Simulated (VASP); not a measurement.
# Tc: kinetic-energy density

Tc, P6_3/mmc (no. 194), 2 atoms in the cell. PBE; PAW potentials Tc_pv (PBE set).

## Input

INCAR:
```
SYSTEM = Tc
ALGO = Normal
EDIFF = 1E-7
ENCUT = 520
ISIF = 2
ISMEAR = 1
LASPH = .True.
LCHARG = .True.
LREAL = .False.
LTAU = .True.
LWAVE = .False.
NELM = 100
PREC = Accurate
SIGMA = 0.1
```

KPOINTS:
```
k-points
0
Gamma
  9 9 5
```

POSCAR:
```
Tc
1.0
    2.7400000000      0.0000000000      0.0000000000
   -1.3700000000      2.3729096064      0.0000000000
    0.0000000000      0.0000000000      4.3980000000
Tc
2
Direct
    0.6666666667      0.3333333333      0.7500000000
    0.3333333333      0.6666666667      0.2500000000
```

Commands:
```
cat potpaw_PBE.64/Tc_pv/POTCAR > POTCAR
mpirun -np 1 vasp_std > vasp.out
```

## Result

- Kinetic energy of the pseudo orbitals (eV): 719.90

VASP 6.6.1 took 14 s on 1 core (Intel Xeon Platinum 8488C (Sapphire Rapids)), a shared host.
